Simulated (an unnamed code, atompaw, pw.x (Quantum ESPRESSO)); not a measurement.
From atom to crystal: PAW (atompaw) potential for Be

```json
{
  "Element": "Be",
  "Generator": "atompaw 4.2.0.5",
  "Type": "PAW",
  "Functional": "PBEsol",
  "Relativity": "scalar-relativistic",
  "Frozen core": "[He]",
  "Valence charge": "2",
  "Reference configuration": "2s2 2p0",
  "Partial waves": "2s (bound): rc 1.60 bohr; 2s channel at 0.55 Ry: rc 3.00 bohr; 2p (bound, empty): rc 3.00 bohr; 2p channel at 0.3 Ry: rc 3.00 bohr; 3d channel at 0.03 Ry: rc 3.00 bohr; 3d channel at 2.45 Ry: rc 3.00 bohr",
  "Local potential": "troulliermartins scheme with l = 3 at 0 Ry, radius 2.45 bohr",
  "Core correction": "smooth core density matched at 2.15 bohr",
  "Augmentation charge": "gaussian compensation charge, radius 2.60 bohr; PAW radius 3.00 bohr; waves and projectors: custom rrkj gramschmidtortho"
}
```

Atomic tests: cutoffs needed: 6 Ry and 15 Ry (the cutoffs (Ry, on a coarse ladder) from which the occupation-weighted sum of valence levels, in a spherical-Bessel basis at the reference potential, stays within 10 and 1 mRy of its value at 400 Ry); ghost test: no extra level below or beside the all-electron valence levels (s, p, d, f tested) (spherical-Bessel basis up to 400 Ry, 20 bohr box); lowest eigenvalue of the overlap operator: 0.08 (s channel).

Crystal test: sc Be in pw.x 7.5, no spin, 15³ k-points, Fermi–Dirac smearing 0.01 Ry, cutoffs 40/400 Ry. The reference is all-electron LAPW (unnamed code) with the same functional, mesh and smearing; V0 and B0 come from Birch–Murnaghan fits to the pressures at five volumes. Errors are pseudo minus all-electron; Δ is the rms difference of the E(V) curves that follow from these fits, minima aligned, over ±6 % about the mean V0. Mesh and smearing are coarse, so the numbers serve the comparison and aren't converged zero-temperature values; the lattice is a test structure that the element need not adopt.

All-electron: a0 = 2.166 Å (V0 = 10.16 Å³/atom), B0 = 76.1 GPa.

**Question.** How far does the potential miss the all-electron equation of state?

**Answer.** mean pressure error (GPa): +0.33; a0 (Å): 2.168; a0 error (%): +0.11; B0 error (%): +3.1; Δ (meV/atom): 0.6. The largest radius (3.00 bohr) exceeds half the bond length (2.04 bohr), so the spheres overlap, which is one possible source of error among others.

| V (Å³/atom) | P all-electron (GPa) | P pseudo (GPa) |
| --- | --- | --- |
| 9.549 | 5.22 | 5.75 |
| 9.801 | 2.90 | 3.31 |
| 10.052 | 0.82 | 1.13 |
| 10.303 | -1.04 | -0.82 |
| 10.555 | -2.73 | -2.56 |

**Question.** At the middle volume, how do free energy and pressure move when the wave cutoff is lowered (ecutrho held at 400 Ry)?

**Answer.**

```json
{"cutoff (Ry)": "18", "shift of F (meV/atom)": "+2.1", "shift of P (GPa)": "-0.03"}
{"cutoff (Ry)": "24", "shift of F (meV/atom)": "+1.4", "shift of P (GPa)": "-0.03"}
{"cutoff (Ry)": "32", "shift of F (meV/atom)": "+0.2", "shift of P (GPa)": "-0.02"}
```

The run at the middle volume (120 k-points, 8 iterations) took about 4.3 s on one core of a shared host (Intel(R) Xeon(R) 6975P-C, 128 threads, 496 GiB, load 5).
